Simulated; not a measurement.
**What DFT gives for H$_{2}$O**

```
CELL_PARAMETERS angstrom
0.00000 2.45238 2.45238
2.45238 0.00000 2.45238
2.45238 2.45238 0.00000
ATOMIC_POSITIONS crystal
H 0.25000 0.25000 0.25000
H 0.75000 0.75000 0.75000
O 0.00000 0.00000 0.00000
```

Single point with PBE, no spin polarisation. Cutoff 420 eV, PAW datasets, 12×12×12 Γ-centred k mesh, fermi-dirac filling (width 0.1 eV).

**Formation energy.** 1.36 eV an atom against the elements' usual phases (free molecules for gases, crystals otherwise, with no correction for O₂ or N₂), so at this geometry it isn't bound against them. Relaxing would lower it.
**Electronic structure.** It is a semimetal on this mesh, with about 0.021 states/eV a cell as the mean within 0.25 eV of the Fermi level.
**Stress.** The pressure is -29.7 GPa (compression positive), so with the atoms held at these fractions the cell would first shrink.
**Charges.** Bader charges in e: H +0.39, O -0.79. In the mean H gives up most and O takes most.
**Contacts.** H–O at 2.12 Å: least valence density 0.15 e/Å³ and ELF 0.27 there. H–H at 2.45 Å: least valence density 0.06 e/Å³ and ELF 0.07 there. These are pseudo-fields; inside the PAW spheres they differ from the all-electron ones.

Origin: a known structure type with other elements, at an estimated volume, so it need not be a known compound. Caveats: atoms or cell far from equilibrium.

Time and hardware: the run behind this (3 atoms in its input) took 10 s on one thread (processor not recorded). Command: `dft run input.yaml --threads 1 --pin off --max-ram 2560MiB --backend cpu --events-out ev --progress --plain --runs-dir out`. The program was a development build.
